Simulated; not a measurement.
The calculation used DFT PBE, scalar-relativistic, plane waves, PAW. Settings: cutoff 420 eV, Γ-centred meshes spaced at most about 0.3 Å⁻¹, and about 0.25 Å⁻¹ or finer for metals (2π included), Gaussian smearing. No spin polarisation in the final relaxations.

Each of these unrelaxed guesses is relaxed in cell and atoms within its symmetry. A guess keeps its type if space group and coordination stay and the shape of the cell changes little (axis ratios within about 15 %, angles within 6°); the volume may change.

1. Mo3W2

```cif
data_structure
_symmetry_space_group_name_H-M 'Fmmm'
_symmetry_Int_Tables_number 69
_cell_length_a 3.2851
_cell_length_b 4.6458
_cell_length_c 23.2288
_cell_angle_alpha 90.000
_cell_angle_beta 90.000
_cell_angle_gamma 90.000
_cell_volume 354.51
loop_
_atom_site_label
_atom_site_type_symbol
_atom_site_symmetry_multiplicity
_atom_site_Wyckoff_symbol
_atom_site_fract_x
_atom_site_fract_y
_atom_site_fract_z
_atom_site_occupancy
Mo1 Mo 8 i 0.50000 0.00000 0.40000 1
Mo2 Mo 4 b 0.50000 0.00000 0.00000 1
W1 W 8 i 0.50000 0.00000 0.20000 1
```

2. Sr2B3

```cif
data_structure
_symmetry_space_group_name_H-M 'R32:H'
_symmetry_Int_Tables_number 155
_cell_length_a 5.8294
_cell_length_b 5.8294
_cell_length_c 7.2403
_cell_angle_alpha 90.000
_cell_angle_beta 90.000
_cell_angle_gamma 120.000
_cell_volume 213.07
loop_
_atom_site_label
_atom_site_type_symbol
_atom_site_symmetry_multiplicity
_atom_site_Wyckoff_symbol
_atom_site_fract_x
_atom_site_fract_y
_atom_site_fract_z
_atom_site_occupancy
Sr1 Sr 6 c 0.33333 0.66667 0.92071 1
B1 B 9 e 0.07854 0.66667 0.16667 1
```

Q: Which keep their type?

A: Guess 1 keeps its type.

```json
{"guess": "1", "kept": "yes", "start group": "Fmmm", "end group": "Fmmm", "V start (Å³/atom)": "17.7", "V end": "15.9", "b/a and c/a, end over start": "1.00, 1.00", "nearest neighbours start": "Mo 8, W 8", "nearest neighbours end": "Mo 8, W 8"}
{"guess": "2", "kept": "no", "start group": "R32", "end group": "R32", "V start (Å³/atom)": "14.2", "V end": "23.9", "b/a and c/a, end over start": "1.00, 1.40", "nearest neighbours start": "B 8, Sr 6", "nearest neighbours end": "B 2, Sr 6"}
```

Neighbours count within 15 % of an atom's shortest distance; end groups are read at 0.02 Å (0.05 Å in metals).

Spin–orbit coupling, which can matter for W, is left out. A magnetic state wasn't ruled out in cells without spin, among them Sr2B3 R32. Cells relaxed within their symmetry can be saddle points.

Of two of the runs behind this (PBE cell relaxation; inputs of 5 atoms), the shorter took 3.7 min of wall time and the longer 4.3 min, on 1 to 4 threads of Intel Xeon Platinum 8259CL (Skylake/Cascade Lake) or Intel Xeon at 2.5 GHz (Skylake/Cascade Lake). Launch command of the longer: `dft run input.yaml --threads 4 --pin off --max-ram 8192MiB --backend cpu --events-out ev --progress --plain --runs-dir out`. The hosts were shared with other jobs. The program was a development build.
